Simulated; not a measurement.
**Calculated 17O NMR of the central transition for KPO3**

Cell: a structure deposited in the COD, ions relaxed with PBE at fixed cell.

Space group Pnma (No. 62); a = 4.5400, b = 5.8900, c = 12.8000 Å.

```
site  Wyckoff  site symmetry       x       y       z
   K       4c            .m.  0.2716  0.2500  0.0896
   P       4c            .m.  0.8181  0.7500  0.1736
  O9       4c            .m.  0.1630  0.7500  0.2113
 O13       8d              1  0.7625  0.5303  0.1174
```

One atom of each set is listed.

Method: Kohn–Sham DFT, r2SCAN, plane waves and PAW, scalar-relativistic, 500 eV cutoff, Γ-centred 5×4×2 k-points, Fermi–Dirac smearing 0.02 eV.

17O has I = 5/2 and Q = -25.58 mb (Pyykkö 2018); at 35.2 T its Larmor frequency is ν₀ = 203.3 MHz. Only the quadrupole interaction is simulated: positions count from each site's isotropic chemical shift, and J coupling is left out, as are shift anisotropy and dipolar coupling, which fast spinning averages.

Problem. What does the 17O spectrum (fast magic-angle spinning) show for each site?

Solution. 

```tsv
site	first shell	C_Q (MHz)	η	P_Q (MHz)	δ_QIS (ppm)	breadth (kHz)
O9	2 P at 1.63–1.64 Å, angle 133°	-8.43	0.52	8.80	-11.2	5.30
O13	1 P at 1.50 Å; also 3 K at 2.80–2.95 Å	-5.08	0.19	5.11	-3.79	1.73
```

δ_QIS = −(ν_Q²/30ν₀²)[I(I+1) − 3/4](1 + η²/3) × 10⁶ ppm with ν_Q = 3|C_Q|/[2I(2I−1)]; it falls as 1/B₀² in ppm, and the breadth as 1/B₀ in kHz.

At O9 V_zz runs parallel to the line that joins its two neighbours (within 1°). At O13 V_zz points along its bond to P (within 2°).

The largest force is 0.8 eV/Å, so the atoms aren't at the calculated equilibrium and relaxing them would move these values.

The run took 78 s of wall time (78 s of CPU time) and 1.5 GiB at its peak, on 1 thread of Intel Xeon Platinum 8375C CPU @ 2.90GHz (Ice Lake) (x86_64; 48 cores open to the job, memory cap 3.0 GiB, no GPU), a shared host with a load of 0.6 a core.
